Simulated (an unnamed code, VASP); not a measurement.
Given: the input of a run of VASP 6.6.1 on PtSe.

Contents of INCAR:

```
PREC = Accurate ; ENCUT = 520
EDIFF = 1E-6 ; ISMEAR = -1
SIGMA = 0.05 ; LREAL = F
LASPH = T ; NELM = 100
ALGO = Normal ; ISIF = 2
LWAVE = F ; LCHARG = T
GGA = PE ; LELF = T
LVHAR = T ; NBANDS = 15
```

Contents of KPOINTS:

```
regular mesh
0
Gamma
  8 8 8
```

POSCAR

```
PtSe
1.0
    0.0000000000      2.7984111300      2.7984111300
    2.7984111300      0.0000000000      2.7984111300
    2.7984111300      2.7984111300      0.0000000000
Pt Se
1 1
Direct
    0.5043330000      0.4922040000      0.4999620000
    0.0043530000      0.0066350000      0.0002780000
```

Potentials or basis: VASP PAW PBE potentials, release 64 (Pt, Se).

Command:

```sh
$ cat potpaw_PBE.64/Pt/POTCAR potpaw_PBE.64/Se/POTCAR > POTCAR
$ mpirun -np 1 vasp_std > vasp.out
```

Q: Translate it to the unnamed code. Potentials there: unnamed-code PAW.

A: As run (the cutoff follows the program's own potentials):

File input.yaml:

```yaml
crystal:
  lattice:
    - [0.0, 2.79841113, 2.79841113]
    - [2.79841113, 0.0, 2.79841113]
    - [2.79841113, 2.79841113, 0.0]
  atoms:
    - { symbol: Pt, position: [0.504333, 0.492204, 0.499962] }
    - { symbol: Se, position: [0.004353, 0.006635, 0.000278] }
hamiltonian:
  xc: pbe
  pseudopotentials: { kind: paw }
kpoints:
  mp_grid: { grid: [8, 8, 8] }
scf:
  occupations: { method: fermi_dirac, width: 0.05 }
output:
  forces: true
  stress: true
  eigenvalues: true
```

Potentials or basis: unnamed-code PAW.

The run is started by

```sh
$ dft run input.yaml --threads 1 --pin off --max-ram 3584MiB --backend cpu --events-out ev --progress --plain --runs-dir out
```

Both were run:

|  | VASP | unnamed code | unnamed code less VASP |
| --- | --- | --- | --- |
| gap on the k mesh at the Fermi level (eV) | none | none | - |
| pressure (GPa) | -14.5 | -14.4 | +0.09 |
| largest component of the traceless stress (GPa) | 0.07 | 0.06 | -0.001 |
| rms of the force components (eV/Å) | 0.049 | 0.049 | +0.0003 |

Atom by atom the forces differ by 0.000 eV/Å (rms over components). A gap of «none» marks a metal or a gap that the smearing closes. The two sets of potentials don't hold the same shells in valence.

Spin-orbit coupling is left out, which matters for the levels of Pt.

How long it took:

- unnamed code: 8.9 s of wall time on 2 threads of an Arm Neoverse V2, started by `dft run input.yaml --threads 2 --pin off --max-ram 5632MiB --backend cpu --events-out ev --progress --plain --runs-dir out`.

Each time is that of a single run on a shared host, so it is rough. A time includes anything else that the run computed. The unnamed code was a development build.
